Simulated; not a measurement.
The calculation used DFT PBE, scalar-relativistic, plane waves, PAW. All cells share a 420 eV cutoff and Γ-centred k meshes spaced at most about 0.3 Å⁻¹ (about 0.25 or finer for metals, 2π included). No spin polarisation.

These are static total energies at zero pressure.

Problem. Order these relaxed structures of Sb3Se2 by energy, lowest first, with the energy over the lowest of them.
A.

```
CELL_PARAMETERS angstrom
2.12580 1.22733 17.45845
-2.12580 1.22733 17.45845
0.00000 -2.45467 17.45845
ATOMIC_POSITIONS crystal
Sb 0.75137 0.75137 0.75137
Sb 0.45228 0.45228 0.45228
Sb 0.34942 0.34942 0.34942
Sb 0.65058 0.65058 0.65058
Sb 0.54772 0.54772 0.54772
Sb 0.24863 0.24863 0.24863
Se 0.05230 0.05230 0.05230
Se 0.15027 0.15027 0.15027
Se 0.84973 0.84973 0.84973
Se 0.94770 0.94770 0.94770
```

B.

```
CELL_PARAMETERS angstrom
2.11160 1.21913 8.93191
-2.11160 1.21913 8.93191
0.00000 -2.43826 8.93191
ATOMIC_POSITIONS crystal
Sb 0.40371 0.40371 0.40371
Sb 0.59629 0.59629 0.59629
Sb 0.00000 0.00000 0.00000
Se 0.79543 0.79543 0.79543
Se 0.20457 0.20457 0.20457
```

Solution. B (0 meV/atom), A (33 meV/atom). Forms: B R-3m; A R-3m. Counting Se atoms around Sb (those within 1.25 times the shortest such distance or 1.15 times the sum of covalent radii, 1.27 where that leaves under three; the shortest distance is added where it exceeds 1.18 times the sum of covalent radii; a slash parts the counts of unlike sites): B has Sb 3/6 from 4.2 Å; A has Sb 3/3 from 3.1 Å. A holds Sb–Sb nets (shortest 2.98 Å); in B the shortest Sb–Sb distance is 3.08 Å, near bonding range too. Both come from invented guesses. The lowest form computed isn't among them: it has the anti-tetradymite type, space group R-3m (No. 166), 28.6 Å³/atom and lies 100 meV/atom below the best shown.

These runs have no spin–orbit coupling, which can matter for Sb. In R-3m at 27.6 Å³/atom an odd number of electrons in the primitive cell allows no gap without spin; a larger cell or a magnetic state could open one. Cells relaxed within their symmetry can be saddle points. Some types were kept out of the candidates beforehand, so the set may lack a known form.
